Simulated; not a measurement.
Crystals in the CsCl structure, computed with PBE (plane-wave DFT, scalar-relativistic, harmonic phonons, no LO–TO term at Γ; fixed occupations; no spin; PAW, where unfrozen means all-electron datasets; each on its own modest k mesh, which can be coarse for ε∞).

```tsv
crystal	cell	k mesh	potentials	phonons by	Å³/atom	top Γ mode (cm⁻¹)	lowest mode at q = [0.5, 0.5, 0.5] (cm⁻¹)	top mode at q = [0.5, 0.5, 0.5] (cm⁻¹)	mean ε∞	mean Born charge of the element in brackets (e)
CsCl [Cs]	relaxed	4×4×4	unfrozen PAW	linear response	37.22	?	?	?	?	?
CsI [Cs]	relaxed	4×4×4	unfrozen PAW	linear response	50.88	46	46	51	3.18	1.33
CsAu [Cs]	relaxed	4×4×4	unfrozen PAW	linear response	42.01	45	29	53	4.71	1.28
TlCl [Tl]	relaxed	4×4×4	unfrozen PAW	linear response	29.75	4	39	117	4.92	1.98
```

Question: Estimate the entries marked ?.

Answer: CsCl: top Γ mode (cm⁻¹) 74, lowest mode at q = [0.5, 0.5, 0.5] (cm⁻¹) 56, top mode at q = [0.5, 0.5, 0.5] (cm⁻¹) 105, mean ε∞ 2.74, mean Born charge of the element in brackets (e) 1.32.
